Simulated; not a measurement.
**Settings compared: BeCl₂**

input.yaml:

```yaml
crystal:
  lattice:
    - [0.0, 0.0, 5.311181]
    - [5.336094, 0.0, 0.0]
    - [2.668047, 4.984921, -2.655591]
  atoms:
    - { symbol: Cl, position: [0.11501, 0.09919, 0.23002] }
    - { symbol: Cl, position: [0.88499, 0.90081, 0.76998] }
    - { symbol: Cl, position: [0.38499, 0.32921, 0.76998] }
    - { symbol: Cl, position: [0.61501, 0.67079, 0.23002] }
    - { symbol: Be, position: [0.25, 0.0, 0.0] }
    - { symbol: Be, position: [0.75, 0.0, 0.0] }
  symmetry: { tolerance: 0.0003 }
kpoints:
  mp_grid: { grid: [4, 4, 4], shift: [0, 0, 0] }
magnetization:
  spin_polarized: false
scf:
  occupations: { method: fermi_dirac }
hamiltonian:
  pseudopotentials: { kind: paw }
  xc: pbe
basis:
  ecutwfc: 420
output:
  forces: true
  stress: true
  eigenvalues: true
```

Run with:

```bash
dft run input.yaml --threads 1 --pin off --max-ram 2560MiB --backend cpu --events-out ev --progress --plain --runs-dir out
```

Origin of the cell: a known structure type with other elements, at an estimated volume, so it need not be a known compound.

The smearing width isn't typed, so it takes its default of 0.1 eV.

Output of this run (shortened):

```
SCF iter   1: F=—  HF=-4511.934550 eV  Δρ=7.09e-4  dr2=4.63e-4
SCF iter   2: F=—  HF=-4511.934123 eV  Δρ=4.45e-4  dr2=3.95e-4  defer=1
SCF iter   3: F=—  HF=-4511.934066 eV  Δρ=2.91e-4  dr2=1.16e-4  defer=1
SCF iter   4: F=—  HF=-4511.934129 eV  Δρ=7.18e-5  dr2=6.89e-6  defer=1
SCF iter   5: F=—  HF=-4511.934092 eV  Δρ=2.73e-5  dr2=2.35e-6  defer=1
SCF iter   6: F=—  HF=-4511.934092 eV  Δρ=8.69e-6  dr2=3.23e-7  defer=1
SCF iter   7: F=-4511.934092 eV  HF=-4511.934092 eV  Δρ=3.40e-6  dr2=5.10e-8
SCF 1 converged in 7 iterations: F = -4511.934092 eV  dr2 = 5.10e-8
SCF converged after 7 iterations
Free energy (F): -4511.934092 eV
Harris-Foulkes:  -4511.934092 eV  (|F-HF|=4.04e-8)
Internal energy: -4511.934092 eV  (E = F + TS)
E sigma→0 (E₀):  -4511.934092 eV
Fermi energy:    3.232676 eV
--- Per-component energies (eV) ---
  E_band       = -147.762661
  E_kinetic    = 678.853673
  E_local      = -1179.468825  (includes V_loc(G=0)·N_el)
  E_nonlocal   = 122.153058
  E_hartree    = 373.171628
  E_xc         = -465.111458
  E_vxc        = -525.791697  (∫ρ·V_xc dr)
  E_paw        = -2755.791277  (= ΣΔE_a)
  E_vpaw       = 10.147727  (= ΣTr[D̂ρ^β])
  E_aug_tail   = 0.000361  (compensation charges beyond the density's cutoff)
  E_ewald      = -1285.741250
  E_smearing   = -0.000000  (= −TS)
  Σ components = -4511.934092   (vs F -4511.934092, Δ=0.00e0)
--- Forces (eV/Å), atoms counted from 1 ---
  atom   1  Cl    -0.674581    -0.684723     0.000000
  atom   2  Cl     0.674581     0.684723    -0.000000
  atom   3  Cl    -0.674581     0.684723    -0.000000
  atom   4  Cl     0.674581    -0.684723     0.000000
  atom   5  Be     0.000000     0.000000    -0.000000
  atom   6  Be    -0.000000    -0.000000     0.000000
  max |Σ_I F_I| component: 2.22e-16 eV/Å
--- Stress (GPa, compression-positive) ---
       -2.368498       0.000000       0.000000
        0.000000      -2.356619      -0.000000
        0.000000      -0.000000      -2.842314
  P = ⅓ Tr σ = -2.5225 GPa (-25.225 kbar)
```

The same input was run again with these changes:

1. `scf.initial_density.chi_scale` default → 0.1; `basis.ecutwfc` 420 → "14.7 Ry"
2. `hamiltonian.xc` pbe → lda; `scf.mixing.algorithm` default → msr1; `scf.mixing.beta` default → 0.1
3. `scf.occupations.method` fermi_dirac → tetrahedron; `basis.xc_grid` default → 3
4. `scf.convergence.dr2_threshold` default → 1.0e-09; `hamiltonian.pseudopotentials` { kind: paw } → { kind: paw, source: jth }

| run | end | SCF iterations | P (GPa) | max force component (eV/Å) | moment (μB) | ΔE(σ→0) (meV/atom) |
| --- | --- | --- | --- | --- | --- | --- |
| base | converged | 7 | -2.52 | 0.685 | – | 0 |
| 1 | converged | 7 | -2.67 | 0.720 | – | 254.27 |
| 2 | converged | 8 | -5.28 | 0.827 | – | – |
| 3 | converged | 6 | -2.52 | 0.685 | – | 0.00 |
| 4 | converged | 9 | -2.49 | 0.682 | – | – |

Energies are compared only where functional, datasets, charge and starting cell are the same.

Not properties of the system: run 1 (too coarse or loose: `basis.ecutwfc` = "14.7 Ry").

Run 1: the cutoff lies below the datasets' advice.
Run 3: forces and stress under tetrahedra may miss the slope of the energy.
Run 4: the cutoff lies below the datasets' advice.

The base run took 3.4 s of wall time on 1 CPU thread(s) of a shared host, from the program's own first density.
